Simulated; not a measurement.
The elements of this relaxed trial crystal are hidden behind letters.

```
lattice vectors (Å)
   4.6277    0.0000    0.0000
   0.0000    4.6277    0.0000
   0.0000    0.0000    4.6277
fractional positions
X 0.5000 0.5000 0.5000
Z 0.0000 0.0000 0.0000
Q 0.0000 0.0000 0.5000
Q 0.0000 0.5000 0.0000
Q 0.5000 0.0000 0.0000
```

The calculation used DFT PBE, scalar-relativistic, plane waves, PAW. Plane waves to 420 eV, an 8×8×8 mesh through Γ for the 5-atom cell and 0.10 eV Gaussian smearing; no spin polarisation.

* Space group: Pm-3m (No. 221)
* Conventional cell: a = 4.628 Å
* Volume per atom: 19.82 Å³
* Density: 4.75 g/cm³
* Energy over the elements: −0.06 eV/atom
* Gap on the 8×8×8 mesh of the 5-atom cell: 0 eV (a metal)

Energies are uncorrected and count from the elements' standard states at the same level.

Question: X is a d-block element of period 5, Z is a d-block element of period 5 and Q is a p-block element of period 3. Which elements are they?

Answer: X = Zr, Z = Mo, Q = S, so the formula is ZrMoS3, here in the cubic perovskite type. Density times volume gives a mean mass of 4.75 × 19.82/1.6605 = 56.7 u per atom, and this set has 56.7 u. Zr has 12 S at 3.27 Å; around Mo lie 6 S at 2.31 Å; around S lie 2 Mo at 2.31 Å, 4 Zr at 3.27 Å and 8 S at 3.27 Å. Swapping Zr and Mo leaves the mass as it is, so only the distances can place them.

Symmetry constrained the relaxation, so the result can be a saddle point. Another cell of ZrMoS3 relaxed alike, in Cmmm, lies 50 meV/atom lower, so this cell isn't the stable form at this level.

Wall-clock times with 5 atoms in the input, where recorded: PBE single point, 21 s; PBE cell relaxation (2 runs), 87 s to 2.7 min each. They ran on one thread of Arm Neoverse V1. Launch command: `dft run input.yaml --threads 1 --pin off --max-ram 2560MiB --backend cpu --events-out ev --progress --plain --runs-dir out`. This isn't a like-for-like benchmark. The hosts were shared with other jobs. The program was a development build.
